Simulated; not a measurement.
Cu started on a Sn site in rutile SnO2, 72 atoms, charge +1

All numbers come from an electronic-structure code (PAW, plane waves, no spin–orbit coupling) at the single k point (¼, ¼, ¼) without its symmetry partners. The atoms were relaxed with PBEsol in a fixed cell; other functionals are single points on those atoms unless said otherwise. The valence top and gap of the host come from its small cell on a dense mesh, with the band extrema sought between the mesh points, lined up by the mean potential, PBEsol gap 0.92 eV, r²SCAN gap 1.68 eV. The charge correction uses an assumed dielectric constant of 12.

Cell: a = 9.538 Å, b = 9.538 Å, c = 9.636 Å, α = 90.00°, β = 90.00°, γ = 90.00°.

Nearest atoms after relaxation, from the placed atom (for vacancies from the middle of the vacant sites): O at 1.94 Å, O at 1.94 Å, O at 1.95 Å, O at 1.95 Å, O at 2.03 Å, O at 2.03 Å, Sn at 3.18 Å, Sn at 3.18 Å.

Chemical potentials μ are those of reference phases of the elements at zero temperature by the same functional (the usual solids, diamond for C, grey Sn, and the molecules H2, N2, O2, F2, Cl2, Br2 and S8).

```tsv
functional	E(defect) − E(host) − Σ nμ + q·E_VBM (eV)	monopole (eV)	alignment (eV)	formation energy at E_F = VBM (eV)	moment (μB)	wall time, shared host
PBEsol	6.36	0.18	-0.18	6.36	2.0	6.2 s on NVIDIA GB200 (relaxation)
```

Question: Estimate the formation energy and moment that r²SCAN gives on these atoms.

Answer: 6.57 eV at E_F = VBM (6.57 eV before the monopole term 0.18 eV and the alignment -0.18 eV), moment 2.0 μB.

r²SCAN one-electron levels near the gap (the ten most localised at most), from the host's valence top, not corrected for the charge's images:

```tsv
level (eV)	spin	filling	atoms sharing it	element of the atom with most weight
-0.28	down	1.00	9.3	O
-0.22	up	1.00	47.7	spread
-0.07	down	0.00	24.9	spread
0.07	up	0.00	7.1	Cu
0.60	down	0.00	4.9	Cu
0.87	down	0.00	4.1	Cu
```

The charge may sit partly in a band of the host, at the cell's one k point and not at the band edge; then the formation energy is too high and the charge correction doesn't apply as it stands.

PBEsol tends to spread a hole over several anions where a hybrid would trap it on one, and single points on PBEsol atoms lack that distortion.

All elements are taken at their own reference at once; growth conditions shift these energies, within the limits that competing phases set.

One k point and a cell of this size can leave errors of several tenths of an eV in such numbers.
